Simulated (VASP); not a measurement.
Wanted: the native input for a VASP 6.6.1 run.

```
Task                   : relaxation of cell and atoms
Functional             : PBE
Potentials or basis    : VASP PAW PBE potentials, release 64 (Al, Ga_d, N)
Cutoff                 : 520 eV
k mesh                 : 4 × 5 × 5
Occupations            : gaussian, width 0.15 eV
Spin                   : no spin polarisation
Further INCAR settings : PREC = Normal; ALGO = Fast; EDIFF = 0.0001; IBRION = 2; EDIFFG = -0.08; NSW = 24; ISIF = 3
```

The structure of AlGaN2 lies in POSCAR:

```
AlGaN2
1.0
    4.1735148600      0.0000000000      0.0000000000
    0.0000000000      1.5914048400      4.9540237500
    0.0000000000     -1.5914048400      4.9540237500
Al Ga N
1 1 2
Direct
    0.0000000000      0.1379774800      0.1379774800
    0.5000000000      0.8555880000      0.8555880000
    0.0000000000      0.4209100000      0.4209100000
    0.5000000000      0.5855265000      0.5855265000
```

The cell was built by a generator and needn't be a form met in nature.

These files were run (other wordings do the same):

INCAR

```
SYSTEM = AlGaN2
PREC = Normal ; ENCUT = 520
EDIFF = 1E-4 ; ISMEAR = 0
SIGMA = 0.15 ; LREAL = .FALSE.
LASPH = .TRUE. ; NELM = 60
ALGO = Fast ; ISIF = 3
LWAVE = .FALSE. ; LCHARG = .FALSE.
GGA = PE ; IBRION = 2
NSW = 24 ; EDIFFG = -0.08
KPAR = 4
```

KPOINTS

```
regular mesh
0
G
  4 5 5
  0 0 0
```

Potentials or basis: VASP PAW PBE potentials, release 64 (Al, Ga_d, N).

Command:

```sh
$ cat potpaw_PBE.64/Al/POTCAR potpaw_PBE.64/Ga_d/POTCAR potpaw_PBE.64/N/POTCAR > POTCAR
$ mpirun -np 4 vasp_std > vasp.out
```

It gave:

```yaml
Relaxed_volume: 11.14 Å³/atom
Relaxed_cell: a = 2.850 Å, b = 5.701 Å, c = 5.701 Å, α = 28.75°, β = 90.00°, γ = 90.00°
Space_group_after_relaxing_to_0.05_Å: Amm2 (No. 38)
Energy_gained_by_relaxing: 1899.9 meV/atom
Ionic_steps: 24
Pressure_after_relaxing: -0.2 GPa
Largest_force_after_relaxing: 0.075 eV/Å
Band_gap_on_the_k_mesh: 1.02 eV, indirect (least direct gap 2.33 eV)
```

Caveat: the volume moved by over 15 % at a fixed basis, so the end points are rough; an odd mesh through Γ misses points on the zone boundary, where band edges often lie; the relaxation stopped at a loose force limit of 0.08 eV/Å, so its end isn't a converged minimum.

Wall time 73 s on 4 MPI ranks on Intel(R) Xeon(R) 6975P-C (Granite Rapids), with other jobs on the host, peak memory 0.2 GiB a rank.
